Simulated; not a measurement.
NaFeO2-type NaLuSe2

The computed numbers are results of PBE, scalar-relativistic (no spin polarisation) in a plane-wave PAW code at 420 eV, 10×10×10 k-mesh, Gaussian smearing of 0.05 eV; PAW files: the program's generated set soft_2.

```xyz
4
Lattice="2.0345 1.1746 7.0023 -2.0345 1.1746 7.0023 0.0000 -2.3492 7.0023" Properties=species:S:1:pos:R:3 pbc="T T T"
Na    0.0000    0.0000   10.5034
Lu    0.0000    0.0000    0.0000
Se    0.0000    0.0000    5.4227
Se    0.0000    0.0000   15.5842
```

This is a trial structure made by placing the elements on a prototype's sites, so it needn't be the stable form.

The run above is the reference. The same cell was run again with other input settings; several of them aren't fit for production, so the rows show the settings' effect and aren't properties of the material.

```tsv
keys changed	outcome	ΔE (meV/atom)	P (GPa)	gap on the mesh (eV)	cell moment (μB)	largest force component (eV/Å)	SCF iterations	rough core-seconds	new warnings
none (reference)	converged	0.0	0.0	1.92	–	0.007	–	–	–
scf.lower_state_search: "standard"; hamiltonian.xc: "pbe" → "revpbe"; scf.convergence.dr2_threshold: 1e-09	converged	–	1.5	2.00	–	0.056	10	30	stress scf threshold loose
accuracy: "high"; basis.ecutwfc: 420 → "25.7 Ry"	converged	2.3	0.0	1.92	–	0.010	10	40	cutoff below recommended
kpoints.mp_grid.shift: [0.5, 0.5, 0.5]; scf.n_extra_bands: 8; scf.occupations.method: "gaussian" → "cold"; scf.occupations.width: 0.05 → 0.025	converged	0.0	0.0	1.94	–	0.007	7	40	–
scf.n_extra_bands: 8	converged	0.0	0.0	1.92	–	0.007	7	40	–
scf.occupations.width: 0.05 → null; scf.occupations.method: "gaussian" → "tetrahedron_uncorrected"; basis.ecutrho_ratio: 4 → 8	converged	0.0	0.0	1.92	–	0.007	7	30	band table not solved further
```

These changes also left energy (to 0.1 meV/atom), pressure, gap, moment and forces as in the reference: basis.ecutrho_ratio: 4 → 6 | scf.initial_density.chi_scale: 0.3; scf.convergence.dr2_threshold: 0.0001.

ΔE is the energy with the smearing extrapolated to zero. It is left out where the change alters the Hamiltonian or the spin treatment. The varied runs start from atomic densities (corrected by the program's trained start where that serves), with the default search for lower states unless a row changes it.

(1) What happens with these changes: hamiltonian.xc: "pbe" → "pbesol"?

Answer:

(1) outcome converged, P (GPa) -2.3, gap on the mesh (eV) 1.83, largest force component (eV/Å) 0.192, SCF iterations 9, rough core-seconds 28.

1 further run (cut off, refused for memory, with changed atoms or starts, or in doubt) is left out.

Of the reference: Kohn–Sham gaps of semilocal functionals lie under measured ones, often by a third or more. Spin–orbit coupling, which matters for such heavy elements, is left out.

Hardware for the timed runs behind this: 2 threads of Arm Neoverse V2. The hosts were shared, and the program was a development build.
